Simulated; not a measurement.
**Al₂Fe: forces and stress of a distorted cell**

Cell: generated Al₂Fe in a rock-salt lattice with a pair of atoms on one site, strained and with atoms displaced.

Level of theory: development build, DFT, PBE, all-electron full-potential LAPW, scalar-relativistic, point nucleus. Sampling: 2×2×2 (half-step shift) mesh with 0.15 eV Fermi–Dirac smearing (a coarse mesh, not converged over the zone). In metals such a mesh can move stress, forces and moments by their own size. On this fcc-type cell the shift lowers the mesh's symmetry. Spin-restricted. So it leaves out the moments that atoms of Fe often carry. Atoms are numbered as listed.

Extended XYZ with forces in eV/Å (energy in eV, pressure in GPa):

```xyz
3
Lattice="-3.1428 0.0430 3.1247 -0.0671 2.9737 3.1005 -3.0885 2.9435 0.0973" Properties=species:S:1:pos:R:3:forces:R:3 pbc="T T T" free_energy=-47847.4174 pressure=-0.46
Fe   -3.3246    4.4063    2.5186   -0.3774    0.0475   -0.7769
Al   -5.8519    6.7006    4.7687    1.1812   -0.2508    0.8678
Al   -7.2926    8.1011    6.4559   -0.8037    0.2032   -0.0909
```

Stress xx yy zz yz xz xy in GPa, positive in compression: -2.55 -2.85 4.02 -0.10 0.88 3.29.

The same cell and mesh under r2SCAN by all-electron PAW datasets generated for the cell without frozen cores, scalar-relativistic, point nucleus: what changes?

Relative to PBE, the pressure falls by 1.52 GPa to -1.98 GPa, and the forces move by 0.113 eV/Å (r.m.s. over the atoms).

```csv
atom,Fx (eV/Å),Fy (eV/Å),Fz (eV/Å)
Fe1,-0.378,0.038,-0.767
Al2,1.272,-0.331,0.804
Al3,-0.894,0.293,-0.037
```

The same cell and mesh under PBE (spin-polarised) by all-electron full-potential LAPW, scalar-relativistic, point nucleus: what changes? Collinear spin, started from moments of 4, 0, 0 μB in the order of the atoms; one start, so the state needn't be the lowest.

Against PBE without spin, the pressure goes up by 5.14 GPa to 4.68 GPa, and the forces move by 0.607 eV/Å (r.m.s. over the atoms). The free energy goes down by 158.0 meV an atom. The total moment is 2.82 μB. The absolute moment is 2.88 μB.

Forces (eV/Å): Fe1 (-0.691, 0.110, -1.095); Al2 (1.048, -0.018, 1.524); Al3 (-0.357, -0.093, -0.429).
